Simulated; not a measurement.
# PbI (P1): convergence with wavefunction cutoff

Aim: find how far wavefunction cutoff must go before the results for PbI settle, at PBE. This setting moves, with any that are tied to it; all else stays.

All numbers are computed with an electronic-structure code; they aren't measurements. Logs are shortened: lines on timing, memory, paths and dates and some standing lists are left out, and cuts for length are marked.

### Step 1. The cell of the first run

The typed cell holds 2 atoms: a = 4.130 Å, b = 4.130 Å, c = 6.607 Å, α = 90.00°, β = 90.00°, γ = 120.00°.

The cell was built by a generator and needn't be a form met in nature.

The cell isn't the ideal one: atoms moved at random, drawn with an rms of 0.05 Å.

### Step 2. With wavefunction cutoff 400 eV

input.yaml

```yaml
crystal:
  lattice:
    - [4.12958785, 0.0, 0.0]
    - [-2.06479392, 3.57632798, 0.0]
    - [0.0, 0.0, 6.60744418]
  atoms:
    - { symbol: Pb, position: [0.349432, 0.665713, 0.505457] }
    - { symbol: I, position: [0.01009, 0.014558, 0.006306] }
hamiltonian:
  xc: pbe
  pseudopotentials: { kind: nc, accuracy: standard }
kpoints:
  mp_grid: { grid: [6, 6, 3] }
scf:
  occupations: { method: fermi_dirac, width: 0.1 }
output:
  forces: true
  stress: true
  eigenvalues: true
basis:
  ecutwfc: "400 eV"
```

Potentials or basis: PseudoDojo standard (PBE files).

Started as:

```sh
$ dft run input.yaml --threads 2 --pin off --max-ram 5632MiB --backend cpu --events-out ev --progress --plain --runs-dir out
```

It took 3.9 s on 2 threads of Arm Neoverse V2, shared host; peak memory 0.32 GiB.

Results:

```
Free energy            : -2246.5489 eV
Pressure               : -4.4 GPa
Largest force          : 0.030 eV/Å
Band gap on the k mesh : none (metal or under the smearing width)
```

### Step 3. With wavefunction cutoff 500 eV

input.yaml: that of step 2 with these lines changed.

```diff
@@ -20,2 +20,2 @@
 basis:
-  ecutwfc: "400 eV"
+  ecutwfc: "500 eV"
```

Potentials or basis: PseudoDojo standard (PBE files).

Started as:

```sh
$ dft run input.yaml --threads 2 --pin off --max-ram 5632MiB --backend cpu --events-out ev --progress --plain --runs-dir out
```

It took 5.6 s on 2 threads of Arm Neoverse V2, shared host; peak memory 0.31 GiB.

What came out:

| Item | Value |
| --- | --- |
| Free energy | -2252.4240 eV |
| Pressure | -4.3 GPa |
| Largest force | 0.031 eV/Å |
| Band gap on the k mesh | none (metal or under the smearing width) |

### Step 4. With wavefunction cutoff 600 eV

input.yaml: that of step 3 with these lines changed.

```diff
@@ -20,2 +20,2 @@
 basis:
-  ecutwfc: "500 eV"
+  ecutwfc: "600 eV"
```

Started as:

```sh
$ dft run input.yaml --threads 2 --pin off --max-ram 5632MiB --backend cpu --events-out ev --progress --plain --runs-dir out
```

It took 6.3 s on 2 threads of Arm Neoverse V2, shared host; peak memory 0.34 GiB.

Results:

```
Free energy            : -2253.2348 eV
Pressure               : -4.3 GPa
Largest force          : 0.030 eV/Å
Band gap on the k mesh : none (metal or under the smearing width)
```

### Step 5. With wavefunction cutoff 700 eV

input.yaml: that of step 4 with these lines changed.

```diff
@@ -20,2 +20,2 @@
 basis:
-  ecutwfc: "600 eV"
+  ecutwfc: "700 eV"
```

Started as:

```sh
$ dft run input.yaml --threads 2 --pin off --max-ram 5632MiB --backend cpu --events-out ev --progress --plain --runs-dir out
```

It took 7.8 s on 2 threads of Arm Neoverse V2, shared host; peak memory 0.38 GiB.

What came out:

| Item | Value |
| --- | --- |
| Free energy | -2253.3198 eV |
| Pressure | -4.3 GPa |
| Largest force | 0.030 eV/Å |
| Band gap on the k mesh | none (metal or under the smearing width) |

### Step 6. With wavefunction cutoff 850 eV

input.yaml: that of step 5 with these lines changed.

```diff
@@ -20,2 +20,2 @@
 basis:
-  ecutwfc: "700 eV"
+  ecutwfc: "850 eV"
```

Potentials or basis: PseudoDojo standard (PBE files).

Started as:

```sh
$ dft run input.yaml --threads 2 --pin off --max-ram 5632MiB --backend cpu --events-out ev --progress --plain --runs-dir out
```

Run time: 10 s. Hardware: 2 threads of Arm Neoverse V2, shared host; peak memory 0.43 GiB.

It converged, with:

| Item | Value |
| --- | --- |
| Free energy | -2253.3439 eV |
| Pressure | -4.3 GPa |
| Largest force | 0.030 eV/Å |
| Band gap on the k mesh | none (metal or under the smearing width) |

### Step 7. With wavefunction cutoff 1000 eV

input.yaml: that of step 6 with these lines changed.

```diff
@@ -20,2 +20,2 @@
 basis:
-  ecutwfc: "850 eV"
+  ecutwfc: "1000 eV"
```

Started as:

```sh
$ dft run input.yaml --threads 2 --pin off --max-ram 5632MiB --backend cpu --events-out ev --progress --plain --runs-dir out
```

Wall time 13 s (2 threads of Arm Neoverse V2, shared host); peak memory 0.52 GiB.

It converged, with:

- Free energy: -2253.3465 eV
- Pressure: -4.3 GPa
- Largest force: 0.030 eV/Å
- Band gap on the k mesh: none (metal or under the smearing width)

### Step 8. With wavefunction cutoff 1200 eV

input.yaml: that of step 7 with these lines changed.

```diff
@@ -20,2 +20,2 @@
 basis:
-  ecutwfc: "1000 eV"
+  ecutwfc: "1200 eV"
```

Started as:

```sh
$ dft run input.yaml --threads 2 --pin off --max-ram 5632MiB --backend cpu --events-out ev --progress --plain --runs-dir out
```

Run time: 20 s. Hardware: 2 threads of Arm Neoverse V2, shared host; peak memory 0.59 GiB.

The run converged. Its results:

| Item | Value |
| --- | --- |
| Free energy | -2253.3472 eV |
| Pressure | -4.3 GPa |
| Largest force | 0.030 eV/Å |
| Band gap on the k mesh | none (metal or under the smearing width) |

### Step 9. With wavefunction cutoff 1400 eV

input.yaml: that of step 8 with these lines changed.

```diff
@@ -20,2 +20,2 @@
 basis:
-  ecutwfc: "1200 eV"
+  ecutwfc: "1400 eV"
```

Potentials or basis: PseudoDojo standard (PBE files).

Started as:

```sh
$ dft run input.yaml --threads 2 --pin off --max-ram 5632MiB --backend cpu --events-out ev --progress --plain --runs-dir out
```

Wall time 24 s (2 threads of Arm Neoverse V2, shared host); peak memory 0.71 GiB.

It converged, with:

| Quantity | Value |
| --- | --- |
| Free energy | -2253.3474 eV |
| Pressure | -4.3 GPa |
| Largest force | 0.030 eV/Å |
| Band gap on the k mesh | none (metal or under the smearing width) |

### Step 10. With wavefunction cutoff 1700 eV

input.yaml: that of step 9 with these lines changed.

```diff
@@ -20,2 +20,2 @@
 basis:
-  ecutwfc: "1400 eV"
+  ecutwfc: "1700 eV"
```

Potentials or basis: PseudoDojo standard (PBE files).

Started as:

```sh
$ dft run input.yaml --threads 2 --pin off --max-ram 5632MiB --backend cpu --events-out ev --progress --plain --runs-dir out
```

The log of the run:

```text
Warning: RAYON_NUM_THREADS=2 ignored (pool sized by the plan → 2); use --threads N
Engine: dft, aarch64-unknown-linux-gnu
Pseudopotentials: kind: nc
Pseudopotential: Pb, nc, valence charge 14, recommended cutoff 850 eV (normal), Pb.nc.paw (PseudoDojo's, or run here from an input of PseudoDojo's; its table is named by hamiltonian.pseudopotentials.accuracy)
Pseudopotential: I, nc, valence charge 7, recommended cutoff 952.398519 eV (normal), I.nc.paw (PseudoDojo's, or run here from an input of PseudoDojo's; its table is named by hamiltonian.pseudopotentials.accuracy)
Functional definition: PBE
  parameter kappa = 0.804
  parameter beta = 0.06672455060314922
  exchange = pbe_x(kappa = kappa, mu = beta*pi^2/3)
  correlation = pbe_c(beta = beta)
Crystal: 2 atoms, lattice volume = 97.584 Å³
Basis set: ecut = 1700 eV, 15489 PW (Γ), exchange–correlation on 120×120×180 points (8 copies of the dense FFT grid, shifted against one another)
Bands: 15, of which v1, the nominal top of the filled ones, is band 11 counted from 1 (10 counted from 0)
Symmetry: 1 space group operations
Space group: P1 (ITA 1), of the structure as read, at distance tolerance 4.6e-5 Å
k-points: 56 of 108 (time reversal used)
Non-local potential: Pb, projectors of the file, l = 0: 3, l = 1: 2, l = 2: 2, l = 3: 1
Non-local potential: I, projectors of the file, l = 0: 2, l = 1: 2, l = 2: 2, l = 3: 2
Initial density: superposition of atomic densities (chi_scale 0.1, normalization cell, long waves kept (reshape's long-wave potential 0.05 eV rms))
Initial wavefunctions: pseudopotential atomic-orbital guess
Functional: x = pbe(κ = 0.804, μ = 0.2195149727645171), c = pbe(β = 0.06672455060314922)
SCF iter   1: F=—  HF=-2253.515719 eV  |F-HF|=—  |Δ(HF+E_count)|=         —  Δρ=1.39e-2  dr2=8.12e-1  ethr=3.10e-3  ⟨swp⟩=5.2  Hψ=4384  notcnv=0
preconditioner: auto → Kerker (q_TF=auto, 2.112 Å⁻¹)  [metal: Δε(μ)=0.184 eV  Ē_g=14.427 eV  σ=0.100 eV  W_gap=0.43  n_scr=22 (ndim 8)  ℏωp=17.2 eV  f_vac=0.000  D(μ)=1.48/eV (n_scr^D=2)]
SCF iter   2: F=—  HF=-2253.398859 eV  |F-HF|=—  |Δ(HF+E_count)|=   1.17e-1  Δρ=8.57e-3  dr2=3.41e-1  ethr=3.10e-3  ⟨swp⟩=1.0  Hψ=1290  notcnv=0
SCF iter   3: F=—  HF=-2253.352173 eV  |F-HF|=—  |Δ(HF+E_count)|=   4.67e-2  Δρ=4.78e-3  dr2=6.10e-2  ethr=1.63e-3  ⟨swp⟩=2.1  Hψ=1086  notcnv=0
SCF iter   4: F=—  HF=-2253.351983 eV  |F-HF|=—  |Δ(HF+E_count)|=   1.90e-4  Δρ=2.43e-3  dr2=3.65e-2  ethr=2.90e-4  ⟨swp⟩=1.2  Hψ=1287  notcnv=0
SCF iter   5: F=—  HF=-2253.349637 eV  |F-HF|=—  |Δ(HF+E_count)|=   2.35e-3  Δρ=1.57e-3  dr2=1.52e-2  ethr=1.74e-4  ⟨swp⟩=1.0  Hψ=888  notcnv=0
SCF iter   6: F=—  HF=-2253.348184 eV  |F-HF|=—  |Δ(HF+E_count)|=   1.45e-3  Δρ=8.05e-4  dr2=4.18e-3  ethr=7.26e-5  ⟨swp⟩=1.0  Hψ=840  notcnv=0
SCF iter   7: F=—  HF=-2253.347673 eV  |F-HF|=—  |Δ(HF+E_count)|=   5.11e-4  Δρ=1.58e-4  dr2=1.75e-4  ethr=1.99e-5  ⟨swp⟩=1.1  Hψ=848  notcnv=0
SCF iter   8: F=—  HF=-2253.347652 eV  |F-HF|=—  |Δ(HF+E_count)|=   2.08e-5  Δρ=6.82e-5  dr2=3.04e-5  ethr=8.34e-7  ⟨swp⟩=2.0  Hψ=1125  notcnv=0
SCF iter   9: F=—  HF=-2253.347544 eV  |F-HF|=—  |Δ(HF+E_count)|=   1.08e-4  Δρ=8.15e-6  dr2=1.17e-7  ethr=4.76e-10  ⟨swp⟩=8.4  Hψ=5329  notcnv=0
SCF iter  10: F=-2253.347544 eV  HF=-2253.347544 eV  |F-HF|=4.35e-9  |Δ(HF+E_count)|=   3.10e-8  Δρ=1.95e-6  dr2=5.95e-9  ethr=4.76e-10  ⟨swp⟩=4.5  Hψ=2645  notcnv=0
SCF 1 converged in 10 iterations: F = -2253.347544 eV  dr2 = 5.95e-9
SCF converged after 10 iterations
Free energy (F): -2253.347544 eV
Harris-Foulkes:  -2253.347544 eV  (|F-HF|=4.35e-9)
Internal energy: -2253.279908 eV  (E = F + TS)
E sigma→0 (E₀):  -2253.313726 eV
Entropy (-TS):   -0.067636 eV (-33.818 meV/atom)
Fermi energy:    3.769289 eV
--- Per-component energies (eV) ---
  E_band       = -143.244585
  E_kinetic    = 1022.239772
  E_local      = -1656.305312  (includes V_loc(G=0)·N_el)
  E_nonlocal   = -228.253141
  E_hartree    = 554.685049
  E_xc         = -635.725626
  E_vxc        = -390.296573  (∫ρ·V_xc dr)
  E_ewald      = -1309.920650
  E_smearing   = -0.067636  (= −TS)
  E_closure    = 0.000000  (closes the sum)
  Σ components = -2253.347544   (vs F -2253.347544, Δ=0.00e0)
--- Forces (eV/Å), atoms counted from 1 ---
  atom   1  Pb     0.01919433    -0.02084168    -0.00902408
  atom   2  I     -0.01919431     0.02084060     0.00902813
  max |Σ_I F_I| component: 4.06e-6 eV/Å
--- Stress (GPa, compression-positive) ---
       -2.942556      -0.047122       0.000989
       -0.047122      -3.032739      -0.001014
        0.000989      -0.001014      -6.917770
  P = ⅓ Tr σ = -4.2977 GPa (-42.977 kbar)
--- Band table (eV; the first three rows and the last of 56) ---
  k-point 0: bands = ["-13.6726", "-13.6196", "-13.6159", "-13.5723", "-13.5722", "-8.0053", "-4.9189", "0.9048", "3.7803", "3.8001", "6.0529", "7.4185", "7.4358", "9.3816", "9.9279"]
  k-point 1: bands = ["-13.6723", "-13.6197", "-13.6159", "-13.5723", "-13.5722", "-7.9725", "-5.0617", "1.6895", "3.7979", "3.8113", "4.5036", "7.3918", "7.4030", "10.0686", "10.5811"]
  k-point 2: bands = ["-13.6660", "-13.6244", "-13.6174", "-13.5730", "-13.5604", "-7.8990", "-4.7393", "1.1399", "2.9940", "3.6120", "5.5285", "5.8908", "7.0638", "10.2322", "10.8348"]
  k-point 55: bands = ["-13.6527", "-13.6364", "-13.6246", "-13.5695", "-13.5242", "-7.5386", "-4.0529", "1.0987", "1.5812", "3.1858", "3.3671", "5.5558", "6.0115", "9.1642", "9.6136"]
```

It took 33 s on 2 threads of Arm Neoverse V2, shared host; peak memory 0.89 GiB.

What came out:

* Free energy: -2253.3475 eV
* Pressure: -4.3 GPa
* Largest force: 0.030 eV/Å
* Band gap on the k mesh: none (metal or under the smearing width)

### Step 11. Result

```
wavefunction cutoff  energy less the tightest run, at zero smearing (meV/atom)  pressure (GPa)  SCF cycles  CPU time (s)  peak memory (GiB)
             400 eV                                                    3399.37           -4.41           9           7.7               0.32
             500 eV                                                     461.76           -4.32          10            11               0.31
             600 eV                                                      56.39           -4.30          10            12               0.34
             700 eV                                                      13.89           -4.30          10            15               0.38
             850 eV                                                       1.81           -4.30          10            20               0.43
            1000 eV                                                       0.53           -4.30          10            26               0.52
            1200 eV                                                       0.17           -4.30          10            39               0.59
            1400 eV                                                       0.07           -4.30          10            47               0.71
            1700 eV                                                       0.00           -4.30          10            66               0.89
```

Against the tightest run, the energy stays within 1 meV/atom from 1000 eV on; the pressure stays within 0.1 GPa from 500 eV on. The tightest run that finished is the yardstick and may itself not be fully converged.

Caveats: an odd number of electrons without spin polarisation forces a metal; a magnetic or distorted state may lie lower.
